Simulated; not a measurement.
# SiGe3: a single-point run

Wanted: a converged single-point run for SiGe3, and a check of what comes out. The structure is shown as the input types it. The cell is built on a prototype (ordering on diamond) and needn't be the phase found in nature.

Program: an electronic-structure code. Level of theory: density functional or hybrid calculation with the settings of its input, plane waves. These are calculated values, not measurements.

## 1. Starting point

The structure is trigonal, space group R3m (No. 160). Conventional cell: a = 3.968 Å, b = 3.968 Å, c = 19.402 Å, α = 90.00°, β = 90.00°, γ = 120.00°. Around Si (site symmetry 3m) lie 4 Ge at 2.40 to 2.42 Å. Around Ge (site symmetry 3m) lie 4 Ge at 2.44 to 2.46 Å. Ge (site symmetry 3m) is surrounded by 3 Si at 2.42 Å and 1 Ge at 2.46 Å. Ge (site symmetry 3m) has 1 Si at 2.40 Å and 3 Ge at 2.44 Å as nearest neighbours.

Structure file:

```
Si Ge
1.0
     1.98389    1.14540    6.46719
    -1.98389    1.14540    6.46719
     0.00000   -2.29080    6.46719
Si Ge
1 3
Direct
  0.00009 0.00009 0.00009
  0.50005 0.50005 0.50005
  0.37341 0.37341 0.37341
  0.87646 0.87646 0.87646
```

## 2. Input and run

Contents of input.yaml:

```yaml
crystal:
  lattice:
    - [1.9838896617, 1.1453992303, 6.4671925848]
    - [-1.9838896617, 1.1453992303, 6.4671925848]
    - [0.0, -2.2907984605, 6.4671925848]
  atoms:
    - { symbol: Si, position: [1.0000856422, 8.56422e-05, 8.56422e-05] }
    - { symbol: Ge, position: [0.5000462097, 0.5000462097, 0.5000462097] }
    - { symbol: Ge, position: [0.3734068851, 0.3734068851, 0.3734068851] }
    - { symbol: Ge, position: [0.8764612631, 0.8764612631, 0.8764612631] }
kpoints:
  mp_grid: { grid: [6, 6, 6] }
hamiltonian:
  xc: r2scan
scf:
  occupations: { method: gaussian, width: 1.5 }
  n_extra_bands: 5
output:
  forces: true
  stress: true
  eigenvalues: true
```

Command:

```console
$ dft run input.yaml --threads 4 --pin off --max-ram 3686MiB --backend cpu --events-out ev --progress --plain --runs-dir out
```

What happens when this is run?

The program finished normally. That alone doesn't make the input a sound one.

The suspect setting: scf.occupations.width is 1.5. A smearing of this width stands for electrons at many thousands of kelvin; it empties bonding states and fills antibonding ones.

The test: set scf.occupations.width to 0.001.

Cost: of two timed runs behind this (inputs of 4 atoms), the shorter needed 9.8 s of wall time and the longer 10 s, on 4 threads of Arm Neoverse N1. The hosts were shared with other jobs. The program was a development build.
